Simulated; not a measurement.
This GaSn₃Te₃N structure is the end of a relaxation. The cell was found from a structure generator's guess, not taken from experiment.

Theory: DFT PBE, scalar-relativistic, plane waves, PAW. Cutoff 420 eV, Γ-centred mesh, Gaussian smearing, no spin polarisation.

```xyz
8
Lattice="4.0582 2.3430 4.8996 -4.0582 2.3430 4.8996 0.0000 -4.6860 4.8996" Properties=species:S:1:pos:R:3 pbc="T T T"
Ga    0.0000    0.0000    3.6442
Sn    1.7944   -1.0360    8.6127
Sn    0.0000    2.0720    8.6127
Sn   -1.7944   -1.0360    8.6127
Te    2.0735   -1.1971   11.8522
Te    0.0000    2.3943   11.8522
Te   -2.0735   -1.1971   11.8522
N     0.0000    0.0000    8.0532
```

Formation energies are uncorrected and refer to the elements' standard structures at the same level (N₂ as a molecule). The references include grey tin.

Q: What space group does it have?

A: R3m (No. 160). Conventional cell: a = 8.116 Å, c = 14.699 Å. Ga has 3 Te at 2.79 Å; Sn is surrounded by 1 N at 2.15 Å, 2 Te at 3.01 Å and 1 Te at 3.26 Å; around Te lie 1 Ga at 2.79 Å, 2 Sn at 3.01 Å and 1 Sn at 3.26 Å; around N lie 3 Sn at 2.15 Å.

Q: How far does it lie from the elements in energy?

A: +0.13 eV/atom. It can't be a ground state, since the elements alone are lower.

Q: Is it a metal?

A: Yes, bands cross the Fermi level on the 6×6×6 mesh.

Q: From what recipe could a structure generator have reached it?

A: One such recipe: species swapped into a database cell of Cu3TeS3Cl (R3m, No. 160). Other recipes can lead to the same cell.

The last run used a 6×6×6 mesh for its 8-atom cell and Gaussian smearing of 0.10 eV. These runs have no spin–orbit coupling, which can matter for Te. The reference form of Te is held partly by dispersion forces, which this level lacks. A structure relaxed within its symmetry needn't be a true minimum.

Of two of the runs behind this (PBE cell relaxation; inputs of 8 atoms), the shorter took 46 s of wall time and the longer 14 min, on one thread of Intel Xeon Platinum 8175M (Skylake/Cascade Lake). Launch command: `dft run input.yaml --threads 1 --pin off --max-ram 2560MiB --backend cpu --events-out ev --progress --plain --runs-dir out`. The hosts were shared with other jobs. The program was a development build.
